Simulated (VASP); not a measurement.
# Yb (Fm-3m) in VASP: single point with PBE

Aim: the single point of Yb with PBE.

Everything below comes from runs of VASP 6.6.1. Logs are shortened: lines on timing, memory, paths and dates and some standing lists are left out, and cuts for length are marked.

## Step 1: The undisturbed crystal

Symmetry: Fm-3m, No. 225, cubic system. Conventional cell: a = 5.223 Å, b = 5.223 Å, c = 5.223 Å, α = 90.00°, β = 90.00°, γ = 90.00°. Yb (site symmetry m-3m) has 12 Yb at 3.69 Å as nearest neighbours.

## Step 2: Single point, PBE (volume scaled by 1.02)

INCAR reads:

```
PREC = Accurate
ENCUT = 520
EDIFF = 1E-6
ISMEAR = -1
SIGMA = 0.05
LREAL = F
LASPH = T
NELM = 100
ALGO = Fast
ISIF = 2
LWAVE = F
LCHARG = T
GGA = PE
LELF = T
LVHAR = T
NBANDS = 18
```

KPOINTS reads:

```
regular mesh
0
Gamma
  13 13 13
```

POSCAR reads:

```
Yb
1.0
    0.0000000000      2.6285718611      2.6285718611
    2.6285718611      0.0000000000      2.6285718611
    2.6285718611      2.6285718611      0.0000000000
Yb
1
Direct
    0.0000000000      0.0000000000      0.0000000000
```

Potentials or basis: VASP PAW PBE potentials, release 64 (Yb).

Command:

```console
$ cat potpaw_PBE.64/Yb/POTCAR > POTCAR
$ mpirun -np 1 vasp_std > vasp.out
```

OUTCAR:

```text
PREC = Accurate
   ENCUT = 520
   EDIFF = 1E-6
   ISMEAR = -1
   LREAL = F
   LASPH = T
   NELM = 100
   ISIF = 2
   GGA = PE

 ion  position               nearest neighbor table
   1  0.000  0.000  0.000-

  LATTYP: Found a face centered cubic cell.
 ALAT       =     5.2571437222

  Lattice vectors:

 A1 = (   0.0000000000,   2.6285718611,   2.6285718611)
 A2 = (   2.6285718611,   0.0000000000,   2.6285718611)
 A3 = (   2.6285718611,   2.6285718611,   0.0000000000)

Analysis of symmetry for initial positions (statically):
=====================================================================
 Subroutine PRICEL returns:
 Original cell was already a primitive cell.

 Routine SETGRP: Setting up the symmetry group for a
 face centered cubic supercell.

 Subroutine GETGRP returns: Found 48 space group operations
 (whereof 48 operations were pure point group operations)
 out of a pool of 48 trial point group operations.

The static configuration has the point symmetry O_h .

Analysis of symmetry for dynamics (positions and initial velocities):
=====================================================================
 Subroutine PRICEL returns:
 Original cell was already a primitive cell.

 Routine SETGRP: Setting up the symmetry group for a
 face centered cubic supercell.

 Subroutine GETGRP returns: Found 48 space group operations
 (whereof 48 operations were pure point group operations)
 out of a pool of 48 trial point group operations.

The dynamic configuration has the point symmetry O_h .

 Subroutine INISYM returns: Found 48 space group operations
 (whereof 48 operations are pure point group operations),
 and found     1 'primitive' translations

----------------------------------------------------------------------------------------

                                     Primitive cell

  volume of cell :      36.3237

  direct lattice vectors                    reciprocal lattice vectors
     0.000000000  2.628571861  2.628571861    -0.190217360  0.190217360  0.190217360
     2.628571861  0.000000000  2.628571861     0.190217360 -0.190217360  0.190217360
     2.628571861  2.628571861  0.000000000     0.190217360  0.190217360 -0.190217360

  length of vectors
     3.717361976  3.717361976  3.717361976     0.329466132  0.329466132  0.329466132

  position of ions in fractional coordinates (direct lattice)
     0.000000000  0.000000000  0.000000000

  ion indices of the primitive-cell ions
   primitive index   ion index
                 1           1

----------------------------------------------------------------------------------------

 KPOINTS: regular mesh

Automatic generation of k-mesh.
 Grid dimensions read from file:
 generate k-points for:   13   13   13

 Generating k-lattice:

  Cartesian coordinates                     Fractional coordinates (reciprocal lattice)
    -0.014632105  0.014632105  0.014632105     0.076923077  0.000000000  0.000000000
     0.014632105 -0.014632105  0.014632105     0.000000000  0.076923077  0.000000000
     0.014632105  0.014632105 -0.014632105     0.000000000  0.000000000  0.076923077

  Length of vectors
     0.025343549  0.025343549  0.025343549

  Shift w.r.t. Gamma in fractional coordinates (k-lattice)
     0.000000000  0.000000000  0.000000000

 Subroutine IBZKPT returns following result:
 ===========================================

 Found     84 irreducible k-points:

 Following reciprocal coordinates:
            Coordinates               Weight
  0.000000  0.000000  0.000000      1.000000
  0.076923  0.000000  0.000000      8.000000
  0.153846  0.000000  0.000000      8.000000
  0.230769  0.000000  0.000000      8.000000
  0.307692  0.000000  0.000000      8.000000
  0.384615  0.000000  0.000000      8.000000
[... 16 lines left out ...]
  0.384615  0.153846  0.000000     24.000000
  0.461538  0.153846  0.000000     24.000000
 [... further k-points ...]
   k-points           NKPTS =     84   k-points in BZ     NKDIM =     84   number of bands    NBANDS=     18
   number of dos      NEDOS =    301   number of ions     NIONS =      1
   total plane-waves  NPLWV =  21952
   dimension x,y,z NGX =    28 NGY =   28 NGZ =   28
   dimension x,y,z NGXF=    56 NGYF=   56 NGZF=   56
   ions per type =               1
   NGX,Y,Z   is equivalent  to a cutoff of  12.52, 12.52, 12.52 a.u.
   NGXF,Y,Z  is equivalent  to a cutoff of  25.04, 25.04, 25.04 a.u.
 SYSTEM =  unknown system
   PREC   = accura    normal or accurate (medium, high low for compatibility)
   ISTART =      0    job   : 0-new  1-cont  2-samecut
   ICHARG =      2    charge: 1-file 2-atom 10-const
   ISPIN  =      1    spin polarized calculation?
   LNONCOLLINEAR =      F non collinear calculations
   LSORBIT =      F    spin-orbit coupling
   LASPH  =      T    aspherical Exc in radial PAW
   ENCUT  =  520.0 eV  38.22 Ry    6.18 a.u.   6.91  6.91  6.91*2*pi/ulx,y,z
   NELM   =    100;   NELMIN=  2; NELMDL= -5     # of ELM steps
   EDIFF  = 0.1E-05   stopping-criterion for ELM
   LREAL  =      F    real-space projection
   EDIFFG = 0.1E-04   stopping-criterion for IOM
   NSW    =      0    number of steps for IOM
   IBRION =     -1    ionic relax: 0-MD 1-quasi-New 2-CG
   NFREE  =      0    steps in history (QN), initial steepest desc. (CG)
   ISIF   =      2    stress and relaxation
   ISYM   =      2    0-nonsym 1-usesym 2-fastsym
   POTIM  = 0.5000    time-step for ionic-motion
   TEBEG  =    0.0;   TEEND  =   0.0 temperature during run
   PSTRESS=    0.0 pullay stress
   NELECT =      24.0000    total number of electrons
   NUPDOWN=      -1.0000    fix difference up-down
   EMIN   =  10.00;   EMAX   =-10.00  energy-range for DOS
   EFERMI =   0.00;   METHOD = LEGACY
   ISMEAR =    -1;   SIGMA  =   0.05  broadening in eV -4-tet -1-fermi 0-gaus
   EFERMI_NEDOS =   21; number of points for ismear=-14 and -15
   IALGO  =     68    algorithm
   IMIX   =      4    mixing-type and parameters
     AMIX     =   0.40;   BMIX     =  1.00
     AMIX_MAG =   1.60;   BMIX_MAG =  1.00
  volume/ion in A,a.u.               =      36.32       245.12
  Fermi-wavevector in a.u.,A,eV,Ry     =   1.425877  2.694517 27.662347  2.033125
  Thomas-Fermi vector in A             =   2.546214
   LORBIT       =      0    0 simple, 1 ext, 2 COOP (PROOUT), +10 PAW based schemes
   GGA     = PE    functional components
   LHFCALC =     F    Hartree Fock is set to
   AEXX    =    0.0000 exact exchange contribution
   IVDW    =     0    specifies the selected vdW correction
   LEPSILON=     F    determine dielectric tensor
   LRPA    =     F    only Hartree local field effects (RPA)
 non-spin polarized calculation
 RMM-DIIS sequential band-by-band and
  energy-cutoff  :      520.00
  volume of cell :       36.32
 maximum number of plane-waves:       992
   NGX = 13   NGY = 13   NGZ = 13

 number of electron      24.0000007 magnetization

 Free energy of the ion-electron system (eV)
  ---------------------------------------------------
  ext. energy  EPLUGINS =         0.00000000
  ---------------------------------------------------
  free energy    TOTEN  =        -3.57047062 eV

  energy without entropy =       -3.55784590  energy(sigma->0) =       -3.56415826

 E-fermi :   1.5763     XC(G=0):  -9.3950

 val. band max:        1.5484622787   @ k =  -0.3077   0.3846   0.1538
 cond. band min:       1.5797933331   @ k =  -0.3846   0.3077   0.0769
 fundamental gap:      0.0313310544
 Fermi energy:         1.5762712779

 k-point     1 :       0.0000    0.0000    0.0000
  band No.  band energies     occupation
      1     -50.1804      2.00000
      2     -22.3752      2.00000
      3     -22.3752      2.00000
      4     -22.3752      2.00000
      5      -3.5930      2.00000
      6       1.0869      1.99989
[... 10 lines left out ...]
     17       6.5033      0.00000
     18      11.0112      0.00000

 k-point     2 :       0.0769    0.0000    0.0000
  band No.  band energies     occupation
      1     -50.1795      2.00000
      2     -22.3947      2.00000
      3     -22.3778      2.00000
      4     -22.3778      2.00000
      5      -3.4570      2.00000
      6       1.0882      1.99988
[... 10 lines left out ...]
     17       6.4180      0.00000
     18      11.3567      0.00000

 k-point     3 :       0.1538    0.0000    0.0000
  band No.  band energies     occupation
      1     -50.1770      2.00000
      2     -22.4481      2.00000
      3     -22.3849      2.00000
      4     -22.3849      2.00000
      5      -3.0617      2.00000
      6       1.0927      1.99987
[... 10 lines left out ...]
     17       6.2787      0.00000
     18      11.6903      0.00000

 k-point     4 :       0.2308    0.0000    0.0000
  band No.  band energies     occupation
      1     -50.1735      2.00000
      2     -22.5222      2.00000
      3     -22.3950      2.00000
      4     -22.3950      2.00000
      5      -2.4479      2.00000
      6       1.1010      1.99985
[... 10 lines left out ...]
     17       6.3712      0.00000
     18      10.7708      0.00000

 k-point     5 :       0.3077    0.0000    0.0000
  band No.  band energies     occupation
      1     -50.1698      2.00000
      2     -22.5995      2.00000
      3     -22.4056      2.00000
      4     -22.4056      2.00000
      5      -1.6906      2.00000
      6       1.1128      1.99981
[... 10 lines left out ...]
     17       6.8316      0.00000
     18      10.0211      0.00000

 k-point     6 :       0.3846    0.0000    0.0000
  band No.  band energies     occupation
      1     -50.1667      2.00000
      2     -22.6625      2.00000
      3     -22.4144      2.00000
      4     -22.4144      2.00000
      5      -0.9201      2.00000
      6       1.1206      1.99978
[... 307 lines left out ...]
 k-point    21 :       0.2308    0.1538    0.0000
  band No.  band energies     occupation
      1     -50.1732      2.00000
      2     -22.4939      2.00000
      3     -22.4137      2.00000
      4     -22.4112      2.00000
      5      -2.4297      2.00000
      6       1.1016      1.99985
[... 10 lines left out ...]
     17       6.9442      0.00000
     18      12.3404      0.00000

 k-point    22 :       0.3077    0.1538    0.0000
  band No.  band energies     occupation
      1     -50.1699      2.00000
      2     -22.5572      2.00000
      3     -22.4255      2.00000
      4     -22.4237      2.00000
      5      -1.7796      2.00000
      6       1.1130      1.99981
[... 10 lines left out ...]
     17       7.2634      0.00000
     18      11.3012      0.00000

 k-point    23 :       0.3846    0.1538    0.0000
  band No.  band energies     occupation
      1     -50.1667      2.00000
      2     -22.6175      2.00000
      3     -22.4395      2.00000
      4     -22.4338      2.00000
      5      -1.0122      2.00000
      6       1.1258      1.99976
[... 10 lines left out ...]
     17       7.7520      0.00000
     18      10.0783      0.00000

 k-point    24 :       0.4615    0.1538    0.0000
  band No.  band energies     occupation
      1     -50.1643      2.00000
      2     -22.6609      2.00000
      3     -22.4555      2.00000
      4     -22.4369      2.00000
      5      -0.2628      2.00000
      6       1.1247      1.99976
[... 10 lines left out ...]
     17       8.1037      0.00000
     18       9.2289      0.00000

 [... further k-points ...]

------------------------ aborting loop because EDIFF is reached ----------------------------------------

  FORCE on cell =-STRESS in cart. coord.  units (eV):
  Direction    XX          YY          ZZ          XY          YZ          ZX
  --------------------------------------------------------------------------------------
  -------------------------------------------------------------------------------------
  Total       -0.1396391     -0.1396391     -0.1396391      0.0000000      0.0000000      0.0000000
  in kB       -6.1592533     -6.1592533     -6.1592533      0.0000000      0.0000000      0.0000000
  external PRESSURE =      -6.1592533 kB  Pullay stress =       0.0000000 kB

 VOLUME and BASIS-vectors are now :
 -----------------------------------------------------------------------------
  energy-cutoff  :      520.00
  volume of cell :       36.32
      direct lattice vectors                 reciprocal lattice vectors
     0.000000000  2.628571861  2.628571861    -0.190217360  0.190217360  0.190217360
     2.628571861  0.000000000  2.628571861     0.190217360 -0.190217360  0.190217360
     2.628571861  2.628571861  0.000000000     0.190217360  0.190217360 -0.190217360

 POSITION                                       TOTAL-FORCE (eV/Angst)
 -----------------------------------------------------------------------------------
      0.00000      0.00000      0.00000         0.000000     -0.000000      0.000000
 -----------------------------------------------------------------------------------
    total drift:                               -0.000000     -0.000000     -0.000000

  FREE ENERGIE OF THE ION-ELECTRON SYSTEM (eV)
  ---------------------------------------------------
  free  energy   TOTEN  =        -3.5704706201 eV

  energy  without entropy=       -3.5578459044  energy(sigma->0) =       -3.56415826
```

Wall time 3.4 min (1 thread of AMD EPYC 7R13 (Zen 3), shared host); peak memory 0.18 GiB.

What came out:

```
Free energy            : -3.5705 eV
Pressure               : -0.6 GPa
Band gap on the k mesh : 0.03 eV, indirect (least direct gap 0.16 eV)
```

Caveat: spin-orbit coupling is left out, which moves the levels of the heavy elements; an odd mesh through Γ misses points on the zone boundary, where band edges often lie. Spin polarisation is off, so any magnetic state and its effect on volume and gap are missing.
